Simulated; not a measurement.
The cell of Si₆Ru is invented: random cell by space group and Wyckoff sites (Fmm2, No. 42). Lengths were set from tabulated atomic sizes, so they are only a guess.

```
Si Ru
1.0
     0.00000    3.84872    4.06977
     3.83135    0.00000    4.06977
     3.83135    3.84872    0.00000
Si Ru
6 1
Direct
  0.43702 0.89051 0.88523
  0.89051 0.43702 0.78724
  0.11477 0.21276 0.56298
  0.21276 0.11477 0.10949
  0.76066 0.41018 0.23934
  0.41018 0.76066 0.58982
  0.83664 0.83664 0.16336
```

All numbers below come from an electronic-structure code, DFT PBE, scalar-relativistic, plane waves, PAW. Cutoff 420 eV, Gaussian smearing, Γ-centred meshes. Cell and atoms relax first on a coarse mesh, the cell is then made exact in the group found at 0.06 to 0.08 Å, and last on a converged mesh; the steps can't lower the symmetry of their start. No spin polarisation.

A guess keeps its type if space group and coordination stay and the shape of the cell changes little (axis ratios within about 15 %, angles within 6°); the volume may change.

Problem. Does it keep its structure type, or change into something else?

Solution. It doesn't keep its type. The symmetry stays Fmm2 (No. 42). The volume per atom shrinks by 13.2 %, from 17.1 to 14.9 Å³. The shortest distance goes from 1.72 Å (Si–Si) to 2.43 Å (Si–Si). Counting neighbours within 15 % of an atom's shortest distance, the start has Ru 2, Si 1/3 and the end Ru 6, Si 7. In detail, at the end Si on a site of symmetry 1 has 2 Si at 2.43–2.47 Å, 1 Ru at 2.50 Å, 6 Si at 2.64–2.91 Å and 1 Ru at 2.86 Å; Si on a site of symmetry m has 4 Si at 2.43–2.47 Å, 1 Ru at 2.47 Å and 2 Si at 2.66 Å; around Ru lie 6 Si at 2.47–2.50 Å and 4 Si at 2.86 Å.

```
Si Ru
1.0
     0.00000    5.22994    2.74565
     3.62716    0.00000    2.74565
     3.62716    5.22994    0.00000
Si Ru
6 1
Direct
  0.13517 0.51672 0.11714
  0.51672 0.13517 0.23097
  0.76903 0.88286 0.48328
  0.88286 0.76903 0.86483
  0.61641 0.28857 0.71143
  0.28857 0.61641 0.38359
  0.12869 0.12869 0.87131
```

Energies over the elements count from the elements' standard structures at the same level, with no fitted energy shifts.

Problem. At what energy does it end?

Solution. +0.13 eV/atom. It can't be a ground state, since the elements alone are lower.

The last run used an 8×8×8 mesh for its 7-atom cell and Gaussian smearing of 0.10 eV. Symmetry constrained the relaxation, so the result can be a saddle point. Another cell of the same search, in Pmm2, lies 146 meV/atom lower, so this cell isn't the stable form at this level.

In counts of neighbours, a slash parts the counts of unlike sites.

Wall time of the runs, where recorded: PBE single point (7 atoms), 23 s on one thread; PBE cell relaxation (3 runs, 7 to 14 atoms), 83 s to 3.7 min each on 1 to 4 threads. They ran on AMD EPYC 7R43 (Zen 3). Launch command of the longest: `dft run input.yaml --threads 1 --pin off --max-ram 2560MiB --backend cpu --events-out ev --progress --plain --runs-dir out`. This isn't a like-for-like benchmark. The hosts were shared, and the program was a development build.
